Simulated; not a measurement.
A free-standing honeycomb monolayer of KF at its r2SCAN geometry, run in a plane-wave code at 2 levels of theory. These are computed values for a spin-unpolarised cell that may be hypothetical; none is a measurement.

The r2SCAN input:
```yaml
crystal:
  lattice:
    - [4.2810018026, 0.0, 0.0]
    - [-2.1405009013, 3.7074563147, 0.0]
    - [0.0, 0.0, 24.6]
  atoms:
    - { symbol: K, position: [0.3333333333, 0.6666666667, 0.3333333333] }
    - { symbol: F, position: [0.6666666667, 0.3333333333, 0.3333333333] }
  periodic: [true, true, false]
kpoints:
  mp_grid: { grid: [12, 12, 1] }
  band_path:
    path: [[0.0, 0.0, 0.0], [0.5, 0.0, 0.0], [0.3333333333, 0.3333333333, 0.0]]
    npoints: 1
hamiltonian:
  xc: r2scan
scf:
  occupations: { method: fixed }
  n_extra_bands: 4
output:
  forces: true
  stress: true
  eigenvalues: true
```

Main results, then, where recorded, the levels near the gap in eV from the Fermi energy (columns number the bands from 0), one row a point of the path (Γ, M, K):
```
Crystal: 2 atoms, lattice volume = 390.442 Å³
Symmetry: 12 space group operations
Space group: P-6m2 (ITA 187)
```
```
Basis set: ecut = 500 eV, 9911 PW (Γ)
Bands: 12, of which v1, the nominal top of the filled ones, is band 8 counted from 1 (7 counted from 0)
k-points: 19 of 144 (time reversal used)
Free energy (F): -2354.627750 eV
Fermi energy:    -6.279578 eV
--- 2D stress c σ (N/m, compression-positive) ---
        0.008698       0.000000       0.000000
        0.000000       0.008698       0.000000
        0.000000       0.000000       0.000000
  P = ½ c Tr σ = 0.0087 N/m
```
```tsv
band_4	band_5	band_6	band_7	band_8	band_9	band_10
-10.285	-0.283	-0.283	-0.150	5.671	6.318	6.712
-10.206	-0.356	-0.194	-0.041	8.161	8.609	8.611
-10.125	-0.359	-0.198	0.000	8.503	9.035	9.152
```

With r2SCAN the valence top lies at K and the conduction bottom at Γ, 5.67 eV higher; the smallest vertical gap, at Γ, is 5.82 eV.

r2SCANh. Against the first input these blocks differ (the band path and keys that only write files left aside):
```yaml
kpoints:
  mp_grid: { grid: [6, 6, 1] }
hamiltonian:
  xc: r2scanh
```

```
Basis set: ecut = 500 eV, 9911 PW (Γ)
Bands: 12, of which v1, the nominal top of the filled ones, is band 8 counted from 1 (7 counted from 0)
k-points: 7 of 36 (time reversal used)
Exchange kernel: α = 0.1000, full range, Wigner–Seitz truncation, v(0) = 20060.9459 eV·Å³, q-mesh 6×6×1
hybrid outer 1: dexx = +1.523e-4 eV, tail = 1.76e-7 eV
hybrid outer 2: dexx = +2.345e-9 eV, tail = 6.68e-9 eV, Δε = 2.90e-4 eV
Free energy (F): -2354.412849 eV
Fermi energy:    -6.987110 eV
--- 2D stress c σ (N/m, compression-positive) ---
       -0.034222       0.000000       0.000000
        0.000000      -0.034222       0.000000
        0.000000       0.000000       0.000000
  P = ½ c Tr σ = -0.0342 N/m
```
```tsv
band_4	band_5	band_6	band_7	band_8	band_9	band_10
-10.309	-0.289	-0.289	-0.143	6.522	7.070	7.437
-10.227	-0.366	-0.189	-0.044	9.052	9.448	9.454
-10.143	-0.373	-0.193	0.000	9.447	9.938	10.026
```

With r2SCANh the valence top lies at K and the conduction bottom at Γ, 6.52 eV higher; the smallest vertical gap, at Γ, is 6.66 eV. The mean stress, 0.0 N/m, is small, and the program warns that its thresholds are loose for a hybrid's stress.

The hybrids run on coarser meshes, which limits their stresses and small splittings of levels.

Totals of different functionals can't be compared.

The meshes of the hybrids are coarse, so their gaps aren't converged to the digits shown.

Time and hardware: 5 timed runs behind this (inputs of 2 atoms) took 9.1 to 42 s of wall time each (median 13 s), on 2 threads of AMD EPYC 7R13 (Zen 3), plus one NVIDIA H100 GPU for 3 of the runs. Of these: r2SCAN relaxation, 10 s on one NVIDIA H100 GPU, with 2 threads; r2SCAN single point, 13 s on 2 threads; r2SCANh single point, 42 s on one NVIDIA H100 GPU, with 2 threads. The times give a sense of scale, and aren't a controlled comparison. The hosts were shared, and the program was a development build.
